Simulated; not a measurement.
Computed with DFT PBE, scalar-relativistic, plane waves, PAW. Cutoff 420 eV, Γ-centred meshes of about 0.25 Å⁻¹ or finer for metals and 0.3 Å⁻¹ for insulators (2π included), Gaussian smearing. No spin polarisation.

Relaxed structures of BiN, with energies over the first row. Coordination counts N atoms around Bi (those within 1.25 times the shortest such distance or 1.15 times the sum of covalent radii; a plus sign parts nearer from farther groups; the shortest distance is added where it is long for a bond; a slash parts the counts of unlike sites).

```csv
#,form,sites,V (Å³/atom),coordination,ΔE (meV/atom)
1,P4/mmm,"Bi 2f, 2h; N 4m",42.4,Bi 8 from 4.8 Å/4+8 from 5.4 Å,0
2,"rock salt type, Fm-3m",Bi 4b; N 4a,17.0,Bi 6,578
```

A further structure, relaxed alike:

```
Bi N
1.0
    -1.75389    1.75389    7.07218
     1.75389   -1.75389    7.07218
     1.75389    1.75389   -7.07218
Bi N
2 2
Direct
  0.84346 0.84346 0.00000
  0.15654 0.15654 0.00000
  0.68793 0.68793 0.00000
  0.31207 0.31207 0.00000
```

**Question.** Place it among the others.

**Answer.** It falls between rows 1 and 2, 459 meV/atom above row 1, with space group I4/mmm (No. 139) and 21.8 Å³/atom. Counting N atoms around Bi, this cell has Bi 1+4 and row 1 has Bi 8 from 4.8 Å/4+8 from 5.4 Å. Row 1 holds N–N pairs as short as in free N₂ molecules (shortest 1.10 Å); in this cell the shortest N–N distance is 3.04 Å. Bi has 1 N at 2.20 Å and 4 N at 2.52 Å; around N lie 1 Bi at 2.20 Å and 4 Bi at 2.52 Å.

Even the lowest cell shown lies +0.22 eV/atom against the elements' standard structures at this level. No dispersion correction is applied, so the spacing and binding between layers, chains or molecules are poorly described (P4/mmm, I4/mmm), and this can change margins and order among such cells. Spin–orbit coupling, which can matter for Bi, is left out. Row 1 has imaginary phonons (to 105i cm⁻¹), so it is a saddle point at this level. Other cells relaxed within their symmetry can be saddle points. Some candidate types were left out of the draw beforehand, so a known form may be missing.

Wall time of the runs, where recorded: PBE cell relaxation (3 runs, 2 to 8 atoms), 8.9 s to 1.9 min each on one thread; PBE phonon run, 7.7 min on 3 threads. They ran on Arm Neoverse V1. Launch command of the longest: `dft run input.yaml --threads 3 --pin off --max-ram 7680MiB --backend cpu --events-out ev --progress --plain --runs-dir out`. The times give a sense of scale, and aren't a controlled comparison. The hosts were shared with other jobs. The program was a development build.
